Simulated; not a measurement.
Theory: DFT PBE, scalar-relativistic, plane waves, PAW, and for the lanthanide a 4f-in-core norm-conserving potential. Settings: cutoff 690 eV, Γ-centred meshes spaced at most about 0.3 Å⁻¹, and about 0.25 Å⁻¹ or finer for metals (2π included), Gaussian smearing. No spin polarisation.

These are static total energies at zero pressure.

Compare these two cells of Tb3CdP, each relaxed at this level.

A.

Space group Pm-3m (No. 221). a = 5.534 Å, b = 5.534 Å, c = 5.534 Å, α = 90.00°, β = 90.00°, γ = 90.00°
| atom | site | symmetry | x | y | z |
| --- | --- | --- | --- | --- | --- |
| Tb | 3d | 4/mm.m | 0.5000 | 0.0000 | 0.0000 |
| Cd | 1a | m-3m | 0.0000 | 0.0000 | 0.0000 |
| P | 1b | m-3m | 0.5000 | 0.5000 | 0.5000 |

B.

Space group Pm-3m (No. 221). a = 5.293 Å, b = 5.293 Å, c = 5.293 Å, α = 90.00°, β = 90.00°, γ = 90.00°
| atom | site | symmetry | x | y | z |
| --- | --- | --- | --- | --- | --- |
| Tb | 3d | 4/mm.m | 0.5000 | 0.0000 | 0.0000 |
| Cd | 1b | m-3m | 0.5000 | 0.5000 | 0.5000 |
| P | 1a | m-3m | 0.0000 | 0.0000 | 0.0000 |

**Question.** Which arrangement of the elements on these sites is preferred, and by what margin?

**Answer.** B is lower, by 0.98 eV/atom. The two share one framework of sites and differ in which element sits where. A has the antiperovskite type, space group Pm-3m (No. 221), 33.9 Å³/atom and no gap on its mesh; B has the antiperovskite type, space group Pm-3m (No. 221), 29.7 Å³/atom and no gap. Counting Cd or Tb atoms around P (for each partner element, those within 1.25 times its shortest distance or 1.15 times the sum of covalent radii, where it is the nearest in units of that sum or under 1.3; the shortest distance is added where it exceeds 1.18 times the sum of covalent radii), A has P 12 from 3.9 Å and B has P 6. The denser one is the lower, and pressure would at first widen the difference. In A, Tb is surrounded by 2 Cd at 2.77 Å, 4 P at 3.91 Å and 8 Tb at 3.91 Å; Cd is surrounded by 6 Tb at 2.77 Å; around P lie 12 Tb at 3.91 Å. In B, Tb is surrounded by 2 P at 2.65 Å, 4 Cd at 3.74 Å and 8 Tb at 3.74 Å; Cd is surrounded by 12 Tb at 3.74 Å; P has 6 Tb at 2.65 Å. Both come from invented guesses.

The lanthanide is trivalent by construction, without f bands, f moments or other valences.
